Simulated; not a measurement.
Theory: DFT PBE, scalar-relativistic, plane waves, PAW. Settings: cutoff 420 eV, Γ-centred meshes spaced at most about 0.3 Å⁻¹, and about 0.25 Å⁻¹ or finer for metals (2π included), Gaussian smearing. No spin polarisation.

These are static total energies at zero pressure.

Question: Which of these relaxed structures of Ca3TeRu2 is the lowest in energy?
A.

```xyz
6
Lattice="4.4981 0.0000 0.0000 0.0000 4.4981 0.0000 0.0000 0.0000 10.4389" Properties=species:S:1:pos:R:3 pbc="T T T"
Ca    2.2491    2.2491    8.4388
Ca    2.2491    2.2491    2.0001
Ca    0.0000    0.0000    5.2195
Te    2.2491    2.2491    5.2195
Ru    0.0000    2.2491    6.7276
Ru    2.2491    0.0000    3.7114
```

B.

```xyz
6
Lattice="6.2289 0.0000 0.0000 -3.1145 5.3944 0.0000 0.0000 0.0000 4.3727" Properties=species:S:1:pos:R:3 pbc="T T T"
Ca    3.1145    0.0000    2.1863
Ca   -1.5572    2.6972    2.1863
Ca    1.5572    2.6972    2.1863
Te    0.0000    0.0000    0.0000
Ru    0.0000    3.5963    0.0000
Ru    3.1145    1.7981    0.0000
```

C.

```xyz
6
Lattice="6.2269 0.0000 0.0000 -3.1135 5.3927 0.0000 0.0000 0.0000 7.3594" Properties=species:S:1:pos:R:3 pbc="T T T"
Ca    3.1135    0.0000    3.6797
Ca   -1.5567    2.6963    3.6797
Ca    1.5567    2.6963    3.6797
Te    0.0000    0.0000    0.0000
Ru    0.0000    0.0000    2.5401
Ru    0.0000    0.0000    4.8193
```

Answer: A. The next of these, B, lies 11 meV/atom higher. Forms: A P-4m2; B P6/mmm; C P6/mmm. Counting Ca or Ru atoms around Te (for each partner element, those within 1.25 times its shortest distance or 1.15 times the sum of covalent radii, where it is the nearest in units of that sum or under 1.3; the shortest distance is added where it is long for a bond): A has Te 10; B has Te 18 from 3.6 Å; C has Te 2. All come from invented guesses. The lowest form computed isn't among them: it has space group P-4m2 (No. 115), 24.2 Å³/atom and lies 0.45 eV/atom below the best shown. Even the lowest of the cells shown lies +0.46 eV/atom against the elements.

For metals, differences of a few meV/atom aren't resolved. These runs have no spin–orbit coupling, which can matter for Te. Cells relaxed within their symmetry can be saddle points. Some types were kept out of the candidates beforehand, so the set may lack a known form.
